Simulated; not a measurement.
An input:

```yaml
crystal:
  lattice:
    - [14.0, 0.0, 0.0]
    - [0.0, 14.4, 0.0]
    - [0.0, 0.0, 14.8]
  atoms:
    - { symbol: K, position: [0.5, 0.5, 0.5], spin: 1.0 }
  symmetry: { detect: false, time_reversal: true }
hamiltonian:
  xc: blyp
  pseudopotentials:
    kind: paw
    paw:
      K: "pseudopotentials/K.paw"
basis:
  ecutwfc: 420
  fft_grid_basis: typed
kpoints:
  mp_grid: { grid: [1, 1, 1], shift: [0, 0, 0] }
magnetization:
  spin_polarized: true
scf:
  occupations: { method: fermi_dirac, width: 0.01 }
```

Terminal output

```
Engine: dft, aarch64-unknown-linux-gnu
Pseudopotentials: kind: paw
Pseudopotential: K, paw, valence charge 9, recommended cutoff 420 eV (normal) 
Functional definition: BLYP
  parameter beta = 0.0042
  parameter a = 0.04918
  parameter b = 0.132
  parameter c = 0.2533
  parameter d = 0.349
  exchange = b88_x(beta = beta)
  correlation = lyp_c(a = a, b = b, c = c, d = d)
Crystal: 1 atoms, lattice volume = 2983.680 Å³
Basis set: ecut = 420 eV, 58327 PW (Γ), exchange–correlation on 192×200×200 points (8 copies of the dense FFT grid, shifted against one another)
Bands: 9, of which v1, the nominal top of the filled ones, is band 5 counted from 1 (4 counted from 0)
Symmetry: 1 space group operations
k-points: 1
Non-local potential: K, projectors of the file, l = 0: 3, l = 1: 2, l = 2: 2
PAW form: soft (Blöchl's): semilocal exchange-correlation on the pseudo side does not see the compensation charge
PAW frozen core: K, regenerated for the run's functional, and the local potential with it (the file was generated under x = pbe(κ = 0.804, μ = 0.2195149727645171), c = pbe(β = 0.06672455060314922))
PAW one-centre angular grid: K, 110 points (default); XC on 64 Gauss nodes
Initial density: superposition of atomic densities (neutral atoms: chi_scale 0, normalization atom)
Starting moments: Σ|m| = 1 μB on 1 of 1 site
Initial wavefunctions: pseudopotential atomic-orbital guess
Functional: x = b88, c = lyp
iter 1 solved again at ethr=6.25e-5 eV; its pass at ethr=3.10e-3 eV (dr2=5.63e-3 eV) is discarded
SCF iter   1: F=—  HF=-1542.665028 eV  |F-HF|=—  |Δ(HF+E_count)|=         —  Δρ=3.86e-3 (↑3.86e-3 ↓3.56e-3)  dr2=5.68e-3  dr2_m=3.75e-1  M=0.974 μB ∫|m|=0.975 μB  β_m=0.30  ethr=6.25e-5  ⟨swp⟩=3.0  Hψ=216  notcnv=0
spin=Collinear: Resta preconditioning applied to the charge; magnetization (m = ρ↑ − ρ↓) channel mixes plain (no charge-response kernel on spin).
SCF iter   2: F=—  HF=-1542.788703 eV  |F-HF|=—  |Δ(HF+E_count)|=   1.24e-1  Δρ=2.71e-3 (↑2.71e-3 ↓2.58e-3)  dr2=1.93e-3  dr2_m=1.91e-1  M=0.999 μB ∫|m|=1.000 μB  β_m=1.00  ethr=6.25e-5  ⟨swp⟩=3.0  Hψ=36  notcnv=0
spin-set hold released at iteration 2 (site moments show no strong build): the magnetisation degrees of freedom join the quasi-Newton model from the next iteration; the mixer history was kept
SCF iter   3: F=—  HF=-1542.935274 eV  |F-HF|=—  |Δ(HF+E_count)|=   1.47e-1  Δρ=1.62e-4 (↑1.23e-4 ↓1.62e-4)  dr2=2.21e-4  dr2_m=4.64e-4  M=1.000 μB ∫|m|=1.001 μB  β_m=0.30  ethr=2.14e-5  ⟨swp⟩=4.5  Hψ=57  notcnv=0
SCF iter   4: F=—  HF=-1542.928678 eV  |F-HF|=—  |Δ(HF+E_count)|=   6.60e-3  Δρ=1.38e-4 (↑5.87e-5 ↓1.38e-4)  dr2=7.07e-4  dr2_m=1.49e-4  M=1.000 μB ∫|m|=1.001 μB  β_m=0.48  ethr=2.46e-6  ⟨swp⟩=5.5  Hψ=77  notcnv=0
SCF iter   5: F=—  HF=-1542.929649 eV  |F-HF|=—  |Δ(HF+E_count)|=   9.71e-4  Δρ=4.97e-5 (↑3.48e-5 ↓4.97e-5)  dr2=3.55e-5  dr2_m=4.52e-5  M=1.000 μB ∫|m|=1.001 μB  β_m=0.57  ethr=2.46e-6  ⟨swp⟩=3.5  Hψ=47  notcnv=0
SCF iter   6: F=—  HF=-1542.930357 eV  |F-HF|=—  |Δ(HF+E_count)|=   7.08e-4  Δρ=1.53e-5 (↑1.53e-5 ↓1.44e-5)  dr2=3.36e-6  dr2_m=5.72e-6  M=1.000 μB ∫|m|=1.000 μB  β_m=0.77  ethr=3.95e-7  ⟨swp⟩=4.0  Hψ=51  notcnv=0
SCF iter   7: F=—  HF=-1542.930658 eV  |F-HF|=—  |Δ(HF+E_count)|=   3.01e-4  Δρ=8.08e-7 (↑1.52e-7 ↓8.08e-7)  dr2=1.38e-8  dr2_m=4.31e-9  M=1.000 μB ∫|m|=1.000 μB  β_m=0.83  ethr=1.11e-9  ⟨swp⟩=2.5  Hψ=90  notcnv=0
SCF iter   8: F=—  HF=-1542.930659 eV  |F-HF|=—  |Δ(HF+E_count)|=   9.51e-7  Δρ=6.58e-8 (↑3.29e-8 ↓6.58e-8)  dr2=1.60e-10  dr2_m=4.41e-11  M=1.000 μB ∫|m|=1.000 μB  β_m=0.88  ethr=1.54e-10  ⟨swp⟩=2.0  Hψ=35  notcnv=0
iter 9 did not close the SCF: its close was put off for the exchange–correlation potential of the local minority spin (scf_convergence_deferred on its scf_iter line)
SCF iter   9: F=-1542.930659 eV  HF=-1542.930659 eV  |F-HF|=1.33e-9  |Δ(HF+E_count)|=   4.03e-8  Δρ=2.24e-8 (↑2.24e-8 ↓1.45e-8)  dr2=6.11e-11  dr2_m=1.38e-12  M=1.000 μB ∫|m|=1.000 μB  β_m=0.76  ethr=1.78e-12  ⟨swp⟩=3.0  Hψ=37  notcnv=0
Mixer restart at iter 9: flushing history
SCF iter  10: F=—  HF=-1542.930659 eV  |F-HF|=—  |Δ(HF+E_count)|=         —  Δρ=7.61e-9 (↑7.61e-9 ↓1.92e-9)  dr2=9.26e-12  dr2_m=4.07e-13  M=1.000 μB ∫|m|=1.000 μB  β_m=0.76  ethr=1.11e-9  ⟨swp⟩=3.5  Hψ=31  notcnv=0  defer=2
iter 11 did not close the SCF: its close was put off for the readings that it lacked (scf_convergence_deferred on its scf_iter line)
SCF iter  11: F=-1542.930659 eV  HF=-1542.930659 eV  |F-HF|=3.39e-11  |Δ(HF+E_count)|=  8.75e-11  Δρ=4.44e-9 (↑4.44e-9 ↓4.90e-10)  dr2=3.64e-12  dr2_m=1.25e-13  M=1.000 μB ∫|m|=1.000 μB  β_m=0.88  ethr=1.00e-12  ⟨swp⟩=2.0  Hψ=28  notcnv=0
iter 12 did not close the SCF: its close was put off for the readings that it lacked (scf_convergence_deferred on its scf_iter line)
SCF iter  12: F=-1542.930659 eV  HF=-1542.930659 eV  |F-HF|=0.00e0  |Δ(HF+E_count)|=  4.37e-11  Δρ=2.67e-9 (↑2.67e-9 ↓8.48e-10)  dr2=1.12e-12  dr2_m=3.68e-14  M=1.000 μB ∫|m|=1.000 μB  β_m=0.76  ethr=1.00e-12  ⟨swp⟩=1.0  Hψ=44  notcnv=0
iter 13 did not close the SCF: its close was put off for the readings that it lacked (scf_convergence_deferred on its scf_iter line)
SCF iter  13: F=-1542.930659 eV  HF=-1542.930659 eV  |F-HF|=4.55e-13  |Δ(HF+E_count)|=  1.14e-12  Δρ=5.00e-10 (↑5.00e-10 ↓4.45e-10)  dr2=3.44e-14  dr2_m=1.69e-15  M=1.000 μB ∫|m|=1.000 μB  β_m=0.82  ethr=1.00e-12  ⟨swp⟩=1.0  Hψ=43  notcnv=0
iter 14 did not close the SCF: its close was put off for the readings that it lacked (scf_convergence_deferred on its scf_iter line)
SCF iter  14: F=-1542.930659 eV  HF=-1542.930659 eV  |F-HF|=9.09e-13  |Δ(HF+E_count)|=  6.82e-13  Δρ=2.28e-10 (↑2.28e-10 ↓1.38e-10)  dr2=2.67e-15  dr2_m=4.02e-16  M=1.000 μB ∫|m|=1.000 μB  β_m=0.91  ethr=1.00e-12  ⟨swp⟩=1.0  Hψ=43  notcnv=0
iter 15 did not close the SCF: its close was put off for the readings that it lacked (scf_convergence_deferred on its scf_iter line)
SCF iter  15: F=-1542.930659 eV  HF=-1542.930659 eV  |F-HF|=1.59e-12  |Δ(HF+E_count)|=  6.82e-13  Δρ=8.21e-11 (↑8.21e-11 ↓6.40e-11)  dr2=5.15e-16  dr2_m=2.42e-17  M=1.000 μB ∫|m|=1.000 μB  β_m=0.92  ethr=1.00e-12  ⟨swp⟩=1.0  Hψ=43  notcnv=0
SCF iter  16: F=-1542.930659 eV  HF=-1542.930659 eV  |F-HF|=6.82e-13  |Δ(HF+E_count)|=  2.27e-13  Δρ=8.40e-11 (↑8.40e-11 ↓1.36e-11)  dr2=9.69e-16  dr2_m=5.31e-17  M=1.000 μB ∫|m|=1.000 μB  ethr=1.00e-12  ⟨swp⟩=1.0  Hψ=43  notcnv=0
SCF 1 converged in 16 iterations: F = -1542.930659 eV  dr2 = 9.69e-16
iteration 16: the least curvature of the free energy that was read at this close is 0.825 (0.983 in the run's own bands): not negative
SCF converged after 16 iterations
Magnetization: 1.0000 μB (5.0000 up, 4.0000 down)
Absolute magnetization: 1.0009 μB (∫|ρ↑−ρ↓|, with the PAW one-centre terms)
Spin contamination: 0.0000 ħ² per cell (⟨S²⟩ above its minimum at these occupations)
Per-site moments (μB) at R_I (Å): [(0.9952253383531819, 5.775)]
Free energy (F): -1542.930659 eV
Harris-Foulkes:  -1542.930659 eV  (|F-HF|=6.82e-13)
Internal energy: -1542.930659 eV  (E = F + TS)
E sigma→0 (E₀):  -1542.930659 eV
Fermi energy:    -1.968691 eV
--- Per-component energies (eV) ---
  E_band       = -182.441489
  E_kinetic    = 251.268368
  E_local      = -1286.444399  (includes V_loc(G=0)·N_el)
  E_nonlocal   = 13.825757
  E_hartree    = 514.003471
  E_xc         = -131.564971
  E_vxc        = -159.743189  (∫ρ·V_xc dr)
  E_paw        = -789.190043  (= ΣΔE_a)
  E_vpaw       = -29.354964  (= ΣTr[D̂ρ^β])
  E_aug_tail   = -0.000003  (compensation charges beyond the density's cutoff)
  E_ewald      = -114.847129
  E_core_change = 0.018291  (= ΣΔE_core)
  E_smearing   = -0.000000  (= −TS)
  E_closure    = 0.000000  (closes the sum)
  Σ components = -1542.930659   (vs F -1542.930659, Δ=0.00e0)
--- Band table (eV) ---
  k-point 0 ↑: bands = ["-34.9046", "-18.4262", "-18.4262", "-18.4262", "-2.2916", "-0.6466", "-0.6407", "-0.6335", "-0.1256"]
  k-point 0 ↓: bands = ["-34.8571", "-18.3699", "-18.3698", "-18.3698", "-1.6458", "0.0820", "0.0931", "0.1056", "0.1190"]
```

Command:

```sh
dft run input.yaml --threads 4 --pin off --max-ram 8192MiB --backend cpu --events-out ev --progress --plain --runs-dir out
```

On 4 threads of Arm Neoverse V2 (shared host) this took about 30 s of wall time and 110 s of CPU time, with 1.6 GiB at the peak.
